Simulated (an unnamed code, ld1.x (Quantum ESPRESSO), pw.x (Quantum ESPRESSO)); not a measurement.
**Au: does the TM potential hold in the solid?**

| Quantity | Value |
| --- | --- |
| Element | Au (Z = 79) |
| Generator | ld1.x (Quantum ESPRESSO) 7.5 |
| Type | norm-conserving Troullier–Martins (Kleinman–Bylander form) |
| Functional | PBE |
| Relativity | scalar-relativistic |
| Frozen core | [Xe] 4f14 |
| Valence charge | 11 |
| Reference configuration | 5d10 6s1 6p0 |
| Partial waves | 6s (bound): rc 2.55 bohr; 5d (bound): rc 1.25 bohr; 6p (bound, empty): rc 4.66 bohr |
| Local potential | the p channel |
| Core correction | a·sin(br)/r model core inside 1.20 bohr |

Atomic tests: cutoffs needed: 60 Ry and 90 Ry (the cutoffs (Ry, on a coarse ladder) from which the occupation-weighted sum of valence levels, in a spherical-Bessel basis at the reference potential, stays within 10 and 1 mRy of its value at 400 Ry); ghost test: no extra level below or beside the all-electron valence levels (s, d, p, f tested) (spherical-Bessel basis up to 400 Ry, 20 bohr box); configuration tests: 1 of 7 tests not solved or not reliable.

Crystal test: diamond Au in pw.x 7.5, no spin, 8³ k-points, Fermi–Dirac smearing 0.01 Ry, cutoffs 110/440 Ry. The reference is all-electron LAPW (unnamed code) with the same functional, mesh and smearing; V0 and B0 come from Birch–Murnaghan fits to the pressures at five volumes. Errors are pseudo minus all-electron; Δ is the rms difference of the E(V) curves that follow from these fits, minima aligned, over ±6 % about the mean V0. Mesh and smearing are coarse, so the numbers serve the comparison and aren't converged zero-temperature values; the lattice is a test structure that the element need not adopt.

All-electron: a0 = 6.160 Å (V0 = 29.22 Å³/atom), B0 = 52.6 GPa.

How far does the potential miss the all-electron equation of state?

mean pressure error (GPa): -10.92. The pressure does not cross zero within the volumes sampled, so no fit is given. The largest radius (4.66 bohr) exceeds half the bond length (2.52 bohr), so the spheres overlap, which is one possible source of error among others. This is a poor potential for the solid. Atomic configuration tests: 1 of 7 tests not solved or not reliable.

```
V (Å³/atom)  P all-electron (GPa)  P pseudo (GPa)
     27.723                  3.21           -7.76
     28.452                  1.50           -9.64
     29.182                  0.06          -11.02
     29.912                 -1.15          -12.02
     30.641                 -2.18          -12.72
```

At the middle volume, how do free energy and pressure move when the wave cutoff is lowered (ecutrho kept at four times it)?

```json
{"cutoff (Ry)": "50", "shift of F (meV/atom)": "+186.7", "shift of P (GPa)": "+0.01"}
{"cutoff (Ry)": "66", "shift of F (meV/atom)": "+79.8", "shift of P (GPa)": "-1.14"}
{"cutoff (Ry)": "88", "shift of F (meV/atom)": "+2.7", "shift of P (GPa)": "+0.10"}
```

The run at the middle volume (29 k-points, 7 iterations) took about 19 s on one core of a shared host (AMD EPYC 9R45 96-Core Processor, 96 threads, 376 GiB, load 34).
